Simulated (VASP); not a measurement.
Input of a VASP 6.6.1 run:

The input POSCAR:

```
K2Se
1.0
    0.0000000000      3.8404986271      3.8404986271
    3.8404986271      0.0000000000      3.8404986271
    3.8404986271      3.8404986271      0.0000000000
Se K
1 2
Direct
    0.0000000000      0.0000000000      0.0000000000
    0.2500000000      0.2500000000      0.2500000000
    0.7500000000      0.7500000000      0.7500000000
```

INCAR.step1

```
ALGO = Normal
EDIFF = 1E-5
ENCUT = 520
GGA = PE
ISIF = 2
ISMEAR = 0
LASPH = True
LCHARG = False
LREAL = False
LWAVE = True
NBANDS = 19
NELM = 100
PREC = Accurate
SIGMA = 0.01
```

INCAR.step2

```
ALGO = Normal
EDIFF = 1E-6
ENCUT = 520
GGA = PE
HFSCREEN = 0.2079
ISIF = 2
ISMEAR = 0
ISTART = 1
LASPH = True
LCHARG = False
LHFCALC = True
LREAL = False
LWAVE = False
NBANDS = 19
NELM = 100
PREC = Accurate
PRECFOCK = Normal
SIGMA = 0.01
```

The input KPOINTS:

```
k-points
0
Gamma
  4 4 4
```

Potentials or basis: VASP PAW PBE potentials, release 64 (Se, K_sv).

Launch:

```sh
$ cat potpaw_PBE.64/Se/POTCAR potpaw_PBE.64/K_sv/POTCAR > POTCAR
$ cp INCAR.step1 INCAR
$ mpirun -np 1 vasp_std > vasp.out
$ cp INCAR.step2 INCAR
$ mpirun -np 1 vasp_std > vasp.out
```

Task: Predict the pressure.

Result: 0.2 GPa.

Task: What does it give for the band gap on the k mesh?

Result: 3.01 eV, indirect (least direct gap 3.12 eV).

Caveat: the PAW data sets were made with another functional, which shifts forces and pressure a little. A k mesh can miss the band edges.

The HSE06 single point behind this (3 atoms in its input) took 27 min of wall time on one MPI rank of Intel Xeon Platinum 8259CL (Skylake/Cascade Lake). The host was shared with other jobs, which can slow a run.
